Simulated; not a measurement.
**Step by step: Na3P, relaxation of cell and atoms**

Theory: DFT, PBE, PAW with the program's default frozen-core files, scalar-relativistic.

Command: `dft run input.yaml --threads 1 --pin off --max-ram 3072MiB --backend cpu --events-out ev --progress --plain --runs-dir out` The run took about 14 s on 1 thread of a shared machine.

```yaml
crystal:
  lattice:
    - [0.0, 3.7479206684, 3.7479206684]
    - [3.7479206684, 0.0, 3.7479206684]
    - [3.7479206684, 3.7479206684, 0.0]
  atoms:
    - { symbol: P, position: [0.0, 0.0, 0.0] }
    - { symbol: Na, position: [0.5, 0.5, 0.5] }
    - { symbol: Na, position: [0.25, 0.25, 0.25] }
    - { symbol: Na, position: [0.75, 0.75, 0.75] }
kpoints:
  mp_grid: { grid: [9, 9, 9] }
scf:
  occupations: { method: fermi_dirac, width: 0.08 }
hamiltonian:
  xc: pbe
  pseudopotentials: { kind: paw }
output:
  forces: true
  stress: true
relax:
  f_tol: 0.005
  max_steps: 80
  cell: {}
```

The cell is built from the D03 type as a first guess.

The cutoff is 420 eV; energies and pressures of the walk include the program's estimate of the Pulay term.

Each frame lists the cell vectors (Å), then Cartesian positions (Å); symmetry keeps all forces zero. Free energies count from the first step, -5215.8620 eV.

The walk took 6 evaluations in all; steps that aren't listed are left out.

Step 1: E = 0.0 meV, P = -3.59 GPa

```
cell 0.0000 3.7479 3.7479 3.7479 0.0000 3.7479 3.7479 3.7479 0.0000
P     0.0000    0.0000    0.0000
Na    3.7479    3.7479    3.7479
Na    1.8740    1.8740    1.8740
Na    5.6219    5.6219    5.6219
```

Step 2: E = -176.3 meV, P = -2.45 GPa

```
cell 0.0000 3.6358 3.6358 3.6358 0.0000 3.6358 3.6358 3.6358 0.0000
P     0.0000    0.0000    0.0000
Na    3.6358    3.6358    3.6358
Na    1.8179    1.8179    1.8179
Na    5.4537    5.4537    5.4537
```

Step 3:

```
cell 0.0000 3.4531 3.4531 3.4531 0.0000 3.4531 3.4531 3.4531 0.0000
P     0.0000    0.0000    0.0000
Na    3.4531    3.4531    3.4531
Na    1.7265    1.7265    1.7265
Na    5.1796    5.1796    5.1796
```

Step 4: E = -266.4 meV, P = -0.20 GPa

```
cell 0.0000 3.5051 3.5051 3.5051 0.0000 3.5051 3.5051 3.5051 0.0000
P     0.0000    0.0000    0.0000
Na    3.5051    3.5051    3.5051
Na    1.7526    1.7526    1.7526
Na    5.2577    5.2577    5.2577
```

Give the energy, pressure of step 3.

E = -256.7 meV, P = 1.08 GPa
```
P     0.0000    0.0000    0.0000
Na    3.4531    3.4531    3.4531
Na    1.7265    1.7265    1.7265
Na    5.1796    5.1796    5.1796
```

How does the relaxation end?

It converges, with a = 6.993 Å, b = 6.993 Å, c = 6.993 Å, α = 90.00°, β = 90.00°, γ = 90.00° (conventional cell, space group Fm-3m). The last solve (on a basis chosen afresh for the final cell, so its energy is not quite comparable) gives E = -265.8 meV, P = -0.01 GPa:
```
cell 0.0000 3.4967 3.4967 3.4967 0.0000 3.4967 3.4967 3.4967 0.0000
P     0.0000    0.0000    0.0000
Na    3.4967    3.4967    3.4967
Na    1.7484    1.7484    1.7484
Na    5.2451    5.2451    5.2451
```
